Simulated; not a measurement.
Single sheet of HfO2 (a trial structure of the 1T type):

```xyz
3
Lattice="3.2427 0.0000 0.0000 -1.6214 2.8083 0.0000 0.0000 0.0000 32.0000" Properties=species:S:1:pos:R:3 pbc="T T F"
Hf    0.0000    0.0000   16.0000
O     0.0000    1.8722   16.9732
O     1.6214    0.9361   15.0268
```

All numbers below come from an electronic-structure code, DFT PBE+D3(BJ), scalar-relativistic, plane waves, PAW. Settings: cutoff 420 eV, Γ-centred mesh 12×12×1 on the computed 6-atom cell, Gaussian smearing of 0.02 eV; no spin polarisation. The sheet is isolated along c (Coulomb cut-off).

Two copies are stacked at this cell; shifts count in fractions of a and b, turns are about the origin, and heights relax. Binding counts from two free sheets, negative where bound; one atom of each layer keeps its place in the plane.

**Question.** Order the stackings from most to least strongly bound.
A. Upper layer turned by 180 degrees and shifted by (0, 0)
B. Upper layer shifted by (0.333, 0.667)
C. Upper layer turned by 180 degrees and shifted by (0.5, 0)
D. Upper layer shifted by (0, 0)
E. Upper layer turned by 180 degrees and shifted by (0.667, 0.333)
F. Upper layer turned by 180 degrees and shifted by (0.333, 0.667)
G. Upper layer shifted by (0.5, 0)
H. Upper layer shifted by (0.667, 0.333)

**Answer.** B (-27.8 meV/Å²), E (-22.9 meV/Å²), F (-22.9 meV/Å²), C (-20.7 meV/Å²), D (-19.0 meV/Å²), G (-17.9 meV/Å²), H (-14.5 meV/Å²), A (-14.1 meV/Å²).

Spin–orbit coupling is left out, which can shift energies with elements as heavy as these.

Wall times, where recorded: PBE+D3(BJ) cell relaxation (3 atoms), 13 s on one thread of Intel Xeon 6975P-C (Granite Rapids); PBE+D3(BJ) relaxation (8 runs, 6 atoms), 33 s to 3.2 min each on one thread of AMD EPYC 9R45 (Zen 5). The times give a sense of scale, and aren't a controlled comparison. The hosts were shared with other jobs. The program was a development build.
